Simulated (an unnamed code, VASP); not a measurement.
ZrO2: VASP beside the unnamed code

File INCAR:

```
SYSTEM = ZrO2
ALGO = Fast
EDIFF = 1E-7
ENCUT = 520
GGA = PE
ISIF = 2
ISMEAR = 0
IVDW = 12
LASPH = .True.
LCHARG = .False.
LREAL = .False.
LWAVE = .False.
NBANDS = 19
NELM = 100
PREC = Accurate
SIGMA = 0.1
```

The input KPOINTS:

```
k-points
0
Gamma
  6 6 6
  0 0 0
```

Contents of POSCAR:

```
ZrO2
1.0
    1.6234098700      0.9372761300      4.9649250300
   -1.6234098700      0.9372761300      4.9649250300
    0.0000000000     -1.8745522500      4.9649250300
Zr O
1 2
Direct
    0.0000000000      0.0000000000      0.0000000000
    0.4123853800      0.4123853800      0.4123853800
    0.5876146200      0.5876146200      0.5876146200
```

Input for the unnamed code:

```yaml
crystal:
  lattice:
    - [1.62340987, 0.93727613, 4.96492503]
    - [-1.62340987, 0.93727613, 4.96492503]
    - [0.0, -1.87455225, 4.96492503]
  atoms:
    - { symbol: Zr, position: [0.0, 0.0, 0.0] }
    - { symbol: O, position: [0.41238538, 0.41238538, 0.41238538] }
    - { symbol: O, position: [0.58761462, 0.58761462, 0.58761462] }
basis:
  ecutwfc: 420
kpoints:
  mp_grid: { grid: [6, 6, 6] }
hamiltonian:
  xc: pbe
  dispersion: d3bj
scf:
  occupations: { method: gaussian, width: 0.1 }
  lower_state_search: "off"
output:
  forces: true
  stress: true
  eigenvalues: true
```

Alike in both runs: task single point; functional PBE; dispersion D3(BJ); k mesh 6 × 6 × 6; occupations gaussian, width 0.1 eV; no spin polarisation.

|  | VASP | unnamed code |
| --- | --- | --- |
| version | VASP 6.6.1 | unnamed code |
| potentials or method | VASP PAW PBE potentials, release 64 (Zr_sv, O) | scalar-relativistic, plane waves, PAW |
| plane-wave cutoff (eV) | 520 | 420 |
| valence electrons in the cell | 24 | 24 |

```csv
,VASP,unnamed code,unnamed code less VASP
gap on the k mesh at the Fermi level (eV),2.80,2.81,+0.009
least direct gap on the mesh (eV),3.14,3.15,+0.013
pressure (GPa),-14.6,-14.8,-0.22
largest component of the traceless stress (GPa),7.20,7.04,-0.156
rms of the force components (eV/Å),1.518,1.531,+0.0131
```

Atom by atom the forces differ by 0.013 eV/Å (rms over components).

Caveats: forces of over 1 eV/Å show positions far from the minimum, so gaps and moduli don't describe the material at rest. A k mesh can miss the band edges.

Run times:

|  | VASP | unnamed code |
| --- | --- | --- |
| wall time | not given | 1.4 s |
| run on | 1 core | 1 thread |
| processor | Intel Xeon 6975P-C (Granite Rapids) | Arm Neoverse V2 |
| launch command | `mpirun -np 1 vasp_std > vasp.out` | `dft run input.yaml --threads 1 --pin off --max-ram 2048MiB --backend cpu --events-out ev --progress --plain --runs-dir out` |

Each run was timed once on a shared host, so it is rough. A time includes anything else that the run computed. The unnamed code was a development build. These times show the scale of the cost.
